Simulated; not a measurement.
The computed numbers are results of r²SCAN, scalar-relativistic (no spin polarisation) in a plane-wave PAW code at 500 eV, 10×10×10 k-mesh, Gaussian smearing of 0.05 eV. The datasets are the program's generated set soft_2.

A crystal of composition XSe, relaxed at this level of theory, gives this pattern between 10° and 80°.

Cu Kα1 powder pattern (kinematic, no thermal factors).
| 2θ (°) | relative intensity |
| --- | --- |
| 24.81 | 100 |
| 28.73 | 13 |
| 41.08 | 71 |
| 48.58 | 51 |
| 50.89 | 4 |
| 59.49 | 12 |
| 65.45 | 21 |
| 67.38 | 5 |
| 74.84 | 25 |

Problem. Which lattice and cell does the pattern come from?

Solution. Cubic, space group F-43m (No. 216), a = 6.210 Å, b = 6.210 Å, c = 6.210 Å, α = 90.00°, β = 90.00°, γ = 90.00°. The line positions fix the lattice at most, not the space group, and lines under 1 % of the strongest aren't listed; this is the group of the computed cell.

A compound XSe has these computed properties.

```json
{"Band gap": "zero (metallic)", "Density of states at the Fermi level": "0.49 states/(eV·atom)", "Bader charges": "X 1.60; Se -1.60 e", "f electrons (orthogonalised atomic orbitals)": "X 13.99", "Formation energy from the elements (0 K, uncorrected)": "-1.41 eV/atom", "Bulk modulus (Birch–Murnaghan)": "62 GPa"}
```

Sites: X on 4a, Se on 4d.

Problem. Which element is X?
A. Tm
B. Lu
C. Hf
D. Yb

Solution. B. X is Lu, so the compound is LuSe.

The start was a prototype's sites filled with these elements. The Crystallography Open Database lists the compound in space group Fm-3m (rock salt), so this is a trial structure.

Scalar-relativistic only: spin–orbit splittings of the heavy atoms' levels are missing. The cell is a metal with an odd number of electrons, and spin polarisation wasn't tried.

Time and hardware: 6 of the runs behind this (r2SCAN single point; inputs of 2 atoms) needed 8.6 to 42 s of wall time each (median 9.5 s), on 2 threads of Arm Neoverse V2. Launch command: `dft run input.yaml --threads 2 --pin off --max-ram 2662MiB --backend cpu --events-out ev --progress --plain --runs-dir out`. The hosts were shared, so the times are rough. The program was a development build.
